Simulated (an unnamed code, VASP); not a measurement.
**Ga2O in VASP and in the unnamed code**

```xyz
3
Lattice="0.0000 2.9808 2.9808 2.9808 0.0000 2.9808 2.9808 2.9808 0.0000" Properties=species:S:1:pos:R:3 pbc="T T T"
Ga    1.4904    1.4904    1.4904
Ga    4.4713    4.4713    4.4713
O     0.0000    0.0000    0.0000
```

The cell comes from a database or a generator and needn't be the stable form of this composition.

Alike in both runs: functional PBE; k mesh 12 × 12 × 12; occupations gaussian, width 0.1 eV; no spin polarisation.

The unnamed code relaxed the structure, and its values are those at the end. VASP's run is a single point on that final structure, the one shown.

|  | VASP | unnamed code |
| --- | --- | --- |
| version | VASP 6.6.1 | unnamed code |
| potentials or method | VASP PAW PBE potentials, release 64 (Ga_d, O) | scalar-relativistic, plane waves, PAW |
| plane-wave cutoff (eV) | 520 | 420 |
| valence electrons in the cell | 32 | 32 |

The unnamed code gave:

```
gap on the k mesh at the Fermi level (eV) : none
pressure (GPa)                            : 0.0
```

Task: Estimate VASP's values.

Result: gap on the k mesh at the Fermi level (eV): none; pressure (GPa): 0.1.

A gap of «none» marks a metal or a gap that the smearing closes. With one functional, cell and mesh, what is left measures potentials, basis and numerics.
